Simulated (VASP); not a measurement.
# Rb (Fm-3m) in VASP: elastic constants with RPBE

Aim: the elastic constants of Rb with RPBE.

All numbers are computed with VASP 6.6.1; they aren't measurements. Logs are shortened: lines on timing, memory, paths and dates and some standing lists are left out, and cuts for length are marked.

## 1. Starting point

It takes space group Fm-3m (No. 225, cubic). The conventional cell has a = 7.280 Å, b = 7.280 Å, c = 7.280 Å, α = 90.00°, β = 90.00°, γ = 90.00°.

This isn't the form of Rb at room conditions, which is bcc.

## 2. Elastic constants, RPBE

File INCAR:

```
ALGO     = Normal         # electronic algorithm
EDIFF    = 1E-8           # SCF threshold, eV
ENCUT    = 600            # plane-wave cutoff, eV
GGA      = RP             # functional
IBRION   = 6              # ionic algorithm
ISIF     = 3              # what is computed and relaxed
ISMEAR   = -1             # smearing method
LASPH    = T              # aspherical terms in the spheres
LCHARG   = F              # write CHGCAR
LREAL    = F              # projectors in reciprocal space
LWAVE    = F              # write WAVECAR
NBANDS   = 10             # bands
NELM     = 100            # most SCF steps
NFREE    = 2            
NSW      = 1              # ionic steps
POTIM    = 0.015          # step
PREC     = Accurate       # precision mode
SIGMA    = 0.05           # smearing width, eV
```

File KPOINTS:

```
k-points
0
Gamma
  3 3 3
```

File POSCAR:

```
Rb
1.0
    0.0000000000      3.6398850000      3.6398850000
    3.6398850000      0.0000000000      3.6398850000
    3.6398850000      3.6398850000      0.0000000000
Rb
1
Direct
    0.0000000000      0.0000000000      0.0000000000
```

Potentials or basis: VASP PAW PBE potentials, release 64 (Rb_sv).

Started as:

```
$ cat potpaw_PBE.64/Rb_sv/POTCAR > POTCAR
$ mpirun -np 1 vasp_std > vasp.out
```

OUTCAR:

```text
EDIFF = 1E-8
   ENCUT = 600
   GGA = RP
   IBRION = 6
   ISIF = 3
   ISMEAR = -1
   LASPH = T
   LREAL = F
   NELM = 100
   NFREE = 2
   NSW = 1
   POTIM = 0.015
   PREC = Accurate

 ion  position               nearest neighbor table
   1  0.000  0.000  0.000-

  LATTYP: Found a face centered cubic cell.
 ALAT       =     7.2797700000

  Lattice vectors:

 A1 = (   0.0000000000,   3.6398850000,   3.6398850000)
 A2 = (   3.6398850000,   0.0000000000,   3.6398850000)
 A3 = (   3.6398850000,   3.6398850000,   0.0000000000)

Analysis of symmetry for initial positions (statically):
=====================================================================
 Subroutine PRICEL returns:
 Original cell was already a primitive cell.

 Routine SETGRP: Setting up the symmetry group for a
 face centered cubic supercell.

 Subroutine GETGRP returns: Found 48 space group operations
 (whereof 48 operations were pure point group operations)
 out of a pool of 48 trial point group operations.

The static configuration has the point symmetry O_h .

Analysis of symmetry for dynamics (positions and initial velocities):
=====================================================================
 Subroutine PRICEL returns:
 Original cell was already a primitive cell.

 Routine SETGRP: Setting up the symmetry group for a
 face centered cubic supercell.

 Subroutine GETGRP returns: Found 48 space group operations
 (whereof 48 operations were pure point group operations)
 out of a pool of 48 trial point group operations.

The dynamic configuration has the point symmetry O_h .

 Subroutine INISYM returns: Found 48 space group operations
 (whereof 48 operations are pure point group operations),
 and found     1 'primitive' translations

----------------------------------------------------------------------------------------

                                     Primitive cell

[... 223 lines left out ...]

 number of electron       9.0000000 magnetization

------------------------ aborting loop because EDIFF is reached ----------------------------------------
[... 65 lines left out ...]
--------------------------------------- Ionic step       15  -------------------------------------------

 number of electron       9.0000000 magnetization

 Free energy of the ion-electron system (eV)
  ---------------------------------------------------
  ext. energy  EPLUGINS =         0.00000000
  ---------------------------------------------------
  free energy    TOTEN  =        -0.89553008 eV

  energy without entropy =       -0.88294350  energy(sigma->0) =       -0.88923679

 E-fermi :  -0.3878     XC(G=0):  -5.1965

 val. band max:       -0.4428458736   @ k =   0.3333   0.3333   0.0000
 cond. band min:       0.7325613826   @ k =  -0.3333   0.3333   0.0000
 fundamental gap:      1.1754072562
 Fermi energy:        -0.3877752514

 k-point     1 :       0.0000    0.0000    0.0000
  band No.  band energies     occupation
      1     -28.9724      2.00000
      2     -13.0305      2.00000
      3     -13.0305      2.00000
      4     -13.0305      2.00000
      5      -1.8715      2.00000
      6       3.5947      0.00000
      7       3.5947      0.00000
      8       3.5947      0.00000
      9       4.8820      0.00000
     10       4.8820      0.00000
[... 65 lines left out ...]
  FREE ENERGIE OF THE ION-ELECTRON SYSTEM (eV)
  ---------------------------------------------------
  free  energy   TOTEN  =        -0.8955300789 eV

  energy  without entropy=       -0.8829434976  energy(sigma->0) =       -0.88923679

 INTERNAL STRAIN TENSORS FROM STRAINED CELLS
 ============================================

 INTERNAL STRAIN TENSOR FOR ION    1 for displacements in x,y,z  (eV/Angst):
          X           Y           Z          XY          YZ          ZX
  --------------------------------------------------------------------------------
  x     0.00000     0.00000     0.00000     0.00000     0.00000     0.00000
  y    -0.00000     0.00000     0.00000     0.00000    -0.00000    -0.00000
  z     0.00000    -0.00000     0.00000     0.00000     0.00000    -0.00000

 INTERNAL STRAIN TENSORS FROM DISPLACED ATOMS
 ============================================

 INTERNAL STRAIN TENSOR FOR ION    1 for displacements in x,y,z  (eV/Angst):
          X           Y           Z          XY          YZ          ZX
  --------------------------------------------------------------------------------
  x     0.00000     0.00000     0.00000     0.00000     0.00000     0.00000
  y     0.00000     0.00000     0.00000     0.00000     0.00000     0.00000
  z     0.00000     0.00000     0.00000     0.00000     0.00000     0.00000

 Eigenvectors and eigenvalues of the dynamical matrix
 ----------------------------------------------------

   1 f/i=    0.000000 THz     0.000000 2PiTHz    0.000000 cm-1     0.000000 meV
             X         Y         Z           dx          dy          dz
      0.000000  0.000000  0.000000     1.000000    0.000000    0.000000

   2 f/i=    0.000000 THz     0.000000 2PiTHz    0.000000 cm-1     0.000000 meV
             X         Y         Z           dx          dy          dz
      0.000000  0.000000  0.000000     0.000000    1.000000    0.000000

   3 f/i=    0.000000 THz     0.000000 2PiTHz    0.000000 cm-1     0.000000 meV
             X         Y         Z           dx          dy          dz
      0.000000  0.000000  0.000000     0.000000    0.000000    1.000000

--------------------------------------------------------------------------------------------------------

 ELASTIC MODULI CONTR FROM IONIC RELAXATION (kBar)
 Direction    XX          YY          ZZ          XY          YZ          ZX
 --------------------------------------------------------------------------------
 XX           0.0000      0.0000      0.0000      0.0000      0.0000      0.0000
 YY           0.0000      0.0000      0.0000      0.0000      0.0000      0.0000
 ZZ           0.0000      0.0000      0.0000      0.0000      0.0000      0.0000
 XY           0.0000      0.0000      0.0000      0.0000      0.0000      0.0000
 YZ           0.0000      0.0000      0.0000      0.0000      0.0000      0.0000
 ZX           0.0000      0.0000      0.0000      0.0000      0.0000      0.0000
 --------------------------------------------------------------------------------

 TOTAL ELASTIC MODULI (kBar)
 Direction    XX          YY          ZZ          XY          YZ          ZX
 --------------------------------------------------------------------------------
 XX           1.9065     37.2203     37.2203      0.0000      0.0000     -0.0000
 YY          37.2203      1.9065     37.2203      0.0000      0.0000     -0.0000
 ZZ          37.2203     37.2203      1.9065      0.0000      0.0000      0.0000
 XY           0.0000      0.0000      0.0000     29.9145     -0.0000      0.0000
 YZ           0.0000      0.0000      0.0000     -0.0000     29.9145     -0.0000
 ZX          -0.0000     -0.0000      0.0000      0.0000     -0.0000     29.9145
 --------------------------------------------------------------------------------
```

OSZICAR:

```text
N       E                     dE             d eps       ncg     rms          rms(c)
DAV:   1     0.426539729983E+02    0.42654E+02   -0.33418E+03    80   0.708E+02
DAV:   2     0.240248360506E+01   -0.40251E+02   -0.39355E+02    84   0.130E+02
DAV:   3    -0.813413850207E+00   -0.32159E+01   -0.32126E+01   126   0.347E+01
[... 178 lines left out ...]
DAV:   6    -0.895530087625E+00    0.30278E-06   -0.21767E-07    86   0.331E-03    0.310E-04
DAV:   7    -0.895529993771E+00    0.93854E-07   -0.67435E-08   122   0.168E-03    0.568E-04
DAV:   8    -0.895530062009E+00   -0.68238E-07   -0.13845E-08    50   0.860E-04    0.119E-04
DAV:   9    -0.895530088356E+00   -0.26347E-07   -0.38636E-09    46   0.422E-04    0.803E-05
DAV:  10    -0.895530078921E+00    0.94359E-08   -0.93059E-10    46   0.221E-04
  15 F= -.89553008E+00 E0= -.88923679E+00  d E =-.125866E-01
```

stdout:

```text
POSCAR found type information on POSCAR Rb
 POSCAR found :  1 types and       1 ions
 scaLAPACK will be used
 -----------------------------------------------------------------------------
|                                                                             |
|                                                                             |
|     You enforced a specific xc type in the INCAR file but a different       |
|     I HOPE YOU KNOW WHAT YOU ARE DOING!                                     |
|                                                                             |
 -----------------------------------------------------------------------------

 LDA part: xc-table for (Slater+PW92), standard interpolation
 POSCAR, INCAR and KPOINTS ok, starting setup
 FFT: planning ... GRIDC
 FFT: planning ... GRID_SOFT
 FFT: planning ... GRID
 WAVECAR not read
 entering main loop
 Found     1 degrees of freedom:
 Adding 6 more for cell shape distortion
 Finite differences POTIM= 0.01500 DOF=   7
 bond charge predicted
 Finite differences progress:
 bond charge predicted
 Finite differences progress:
 bond charge predicted
 Finite differences progress:
 bond charge predicted
 Finite differences progress:
 bond charge predicted
 Finite differences progress:
 bond charge predicted
 Finite differences progress:
 bond charge predicted
 Finite differences progress:
 bond charge predicted
 Finite differences progress:
 bond charge predicted
 Finite differences progress:
 bond charge predicted
 Finite differences progress:
 bond charge predicted
 Finite differences progress:
 bond charge predicted
 Finite differences progress:
 bond charge predicted
 Finite differences progress:
 bond charge predicted
 Finite differences progress:
```

Wall time 3.1 min (1 thread of Intel Xeon Platinum 8559C (Emerald Rapids), shared host); peak memory 0.26 GiB.

Results:

- Elastic constants C11, C12, C44: 0, 4, 3 GPa
- Voigt bulk modulus: 3 GPa

Elastic tensor in Voigt notation (GPa, in the Cartesian axes of the cell as first typed):
```
0 4 4 0 0 0
4 0 4 0 0 0
4 4 0 0 0 0
0 0 0 3 0 0
0 0 0 0 3 0
0 0 0 0 0 3
```

Clamped-ion elastic tensor (GPa):
```
0 4 4 0 0 0
4 0 4 0 0 0
4 4 0 0 0 0
0 0 0 3 0 0
0 0 0 0 3 0
0 0 0 0 0 3
```

Pressure term: the cell is under a pressure of 0.05 GPa, the mean of the first three numbers on OUTCAR's first "in kB" line. VASP's IBRION = 6 tables leave the pressure out of the nine constants of the upper-left block (C11, C12, …, C33). This is a convention, and it matters only for a stressed cell: the moduli and the test of stability need the slopes of stress against strain, which include it. So 0.05 GPa was added to those nine, and the others, such as C44, are unchanged. The table in the OUTCAR excerpt is as VASP printed it.

Caveat: the k mesh is coarse (spacing up to 0.50 Å⁻¹), so the values aren't converged; the elastic tensor has a negative eigenvalue, so either the cell is unstable as it stands or the mesh is too thin; the PAW data sets were made with another functional, which shifts forces and pressure a little.
